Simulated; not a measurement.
# CoCl2, rutile type, relaxed

Wanted: the geometry at rest of CoCl2, rutile type (a structure type of another compound, with these elements put in), relaxing cell and atoms, and its electronic structure there.

Computed, not measured: unnamed code, DFT, PBE, with U_eff = 3.84 eV on Co d, collinear spin, plane waves, PAW.

## (1) The cell

Symmetry: P4_2/mnm, No. 136, tetragonal system. Conventional cell: a = 5.706 Å, b = 5.706 Å, c = 3.751 Å, α = 90.00°, β = 90.00°, γ = 90.00°. Co (site symmetry mmm) has 6 Cl at 2.45 Å as nearest neighbours. Cl (site symmetry m2m) is surrounded by 3 Co at 2.45 Å.

Structure file:

```
CELL_PARAMETERS angstrom
5.70583 0.00000 0.00000
0.00000 5.70583 0.00000
0.00000 0.00000 3.75073
ATOMIC_POSITIONS crystal
Co 0.00000 0.00000 0.00000
Co 0.50000 0.50000 0.50000
Cl 0.30400 0.30400 0.00000
Cl 0.69600 0.69600 0.00000
Cl 0.80400 0.19600 0.50000
Cl 0.19600 0.80400 0.50000
```

The first density is read from a saved solution for the starting cell.

## (2) The relaxation

input.yaml reads:

```yaml
crystal:
  lattice:
    - [5.70582544, 0.0, 0.0]
    - [0.0, 5.70582544, 0.0]
    - [0.0, 0.0, 3.75073392]
  atoms:
    - { symbol: Co, position: [0.0, 0.0, 0.0], spin: 3.0 }
    - { symbol: Co, position: [0.5, 0.5, 0.5], spin: -3.0 }
    - { symbol: Cl, position: [0.304, 0.304, 0.0] }
    - { symbol: Cl, position: [0.696, 0.696, 0.0] }
    - { symbol: Cl, position: [0.804, 0.196, 0.5] }
    - { symbol: Cl, position: [0.196, 0.804, 0.5] }
kpoints:
  mp_grid: { grid: [4, 4, 6], shift: [0, 0, 0] }
magnetization:
  spin_polarized: true
scf:
  occupations: { method: gaussian, width: 0.0666 }
  lower_state_search: "off"
hamiltonian:
  pseudopotentials: { kind: paw }
  xc: pbe
  hubbard:
    sites: [{ species: Co, l: d, u_eff: 3.84 }]
    projectors: all-electron-ortho-atomic
basis:
  ecutwfc: 420
  fft_grid_basis: typed
relax:
  max_steps: 60
  cell: { p_target: 0.0 }
output:
  forces: true
  stress: true
  eigenvalues: true
  bader: true
  populations: true
  elf: true
  write_potential: true
  volumetric_format: npy
  dos:
    e_range: [-12, 8]
    de: 0.05
    projected: { site_lists: { Cl: [Cl], Co: [Co] } }
  write_density: true
checkpoint:
  read: saved_state
```

Started as:

```console
$ dft run input.yaml --threads 2 --pin off --max-ram 4096MiB --backend cpu --events-out ev --progress --plain --runs-dir out
```

What does the calculation give? Wanted: moves; energy gained; largest move; cell; volume; pressure at the end; gap; least direct gap; Bader charges.

As calculated:

| quantity | value |
| --- | --- |
| moves | 5 |
| energy gained | 5.7 meV/atom |
| largest move | 0.03 Å (Cl) |
| space group (0.01 Å), before / after | P4_2/mnm / P4_2/mnm |
| cell | a = 5.872 Å, b = 5.872 Å, c = 3.687 Å, α = 90.00°, β = 90.00°, γ = 90.00° |
| volume | 21.18 Å³/atom (+4.1 %) |
| pressure at the end | 0.01 GPa |
| gap (mesh) | 2.60 eV, indirect |
| least direct gap | 2.65 eV |
| Bader charges | Co +1.21, Cl -0.61 e |
| net moment | 0.00 μB per cell |
| largest moment | 2.68 μB on Co (Bader basin) |

What this shows: The volume grew by 4.1 %, and the largest move of an atom is 0.03 Å apart from the change of the cell; the energy fell by 5.7 meV per atom. With 8 symmetry operations imposed, the end may be a saddle point towards distortions that break them. The levels show a gap of 2.60 eV, with the least direct gap at 2.65 eV; within 0.7 eV of the edges the states project mainly on Cl p (85 %) and Co d (14 %) below and Co d (88 %) above. By Bader's partition Co gives up most (+1.21 e) and Cl takes most (-0.61 e). The moments, up to 2.68 μB on Co, are compensated: the net moment is 0.00 μB per cell against 5.70 μB of absolute spin density.

Keep in mind: one start, so the state may not be the lowest; gaps of Fe, Co and Ni magnets can come out low on these datasets.

Timing: the run behind this (6 atoms in its input) took 1.9 min (wall time) on 2 threads of Arm Neoverse V1. The host was shared with other jobs. The program was a development build.
